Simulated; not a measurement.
**Field gradients at the nuclei in SnS under strain**

The cell is a structure deposited in the COD, relaxed with PBE at fixed cell and then changed (z stretched by 3 %, ions relaxed).

```
Sn S
1.0
    11.32000    0.00000    0.00000
     0.00000    4.05000    0.00000
     0.00000    0.00000    4.36926
Sn S
4 4
Direct
  0.12042 0.25000 0.12366
  0.37958 0.75000 0.62366
  0.62042 0.25000 0.37634
  0.87958 0.75000 0.87634
  0.85133 0.25000 0.47709
  0.64867 0.75000 0.97709
  0.35133 0.25000 0.02291
  0.14867 0.75000 0.52291
```

Sites (sets of like atoms) are named by element and the number of their first atom in this list.

The numbers come from a DFT calculation (PBE, plane waves and PAW, scalar-relativistic, 420 eV cutoff, Γ-centred 4×11×10 k-points, Fermi–Dirac smearing 0.02 eV).

Conventions: |V_zz| ≥ |V_yy| ≥ |V_xx|, η = (V_xx − V_yy)/V_zz, C_Q = eQV_zz/h.

33S: I = 3/2, Q = -69.40 mb. Quadrupole moments are those of Pyykkö's year-2017 table.

Task: Give the quadrupolar parameters of the distinct sites.

Result: 

```
site  atoms (order as listed)                               first shell  V_xx, V_yy, V_zz (10²¹ V/m²)     η  C_Q (MHz)
  Sn               1, 2, 3, 4    3 S at 2.65–2.69 Å; also 2 S at 3.33 Å            3.95, 7.35, -11.29  0.30          –
   S               5, 6, 7, 8  3 Sn at 2.65–2.69 Å; also 2 Sn at 3.33 Å             1.60, 1.84, -3.44  0.07       5.77
```

At S V_zz stands upright on the plane through its three neighbours (within 12°).

Sn has no stable isotope with a ground-state quadrupole moment in the table, so no C_Q is given.

Without spin–orbit coupling (the program notes it for Sn) the gradients can shift by some per cent, and by up to a factor of two, as the program warns.

Cost: the run behind this (8 atoms in its input) took 3.5 min of wall time on one thread of Intel Xeon Platinum 8488C (Sapphire Rapids), with a peak memory of 1.1 GiB. The command was `dft run input.yaml --threads 1 --pin off --max-ram 3072MiB --backend cpu --events-out ev --progress --plain --runs-dir out`. The host was shared, and the program was a development build.
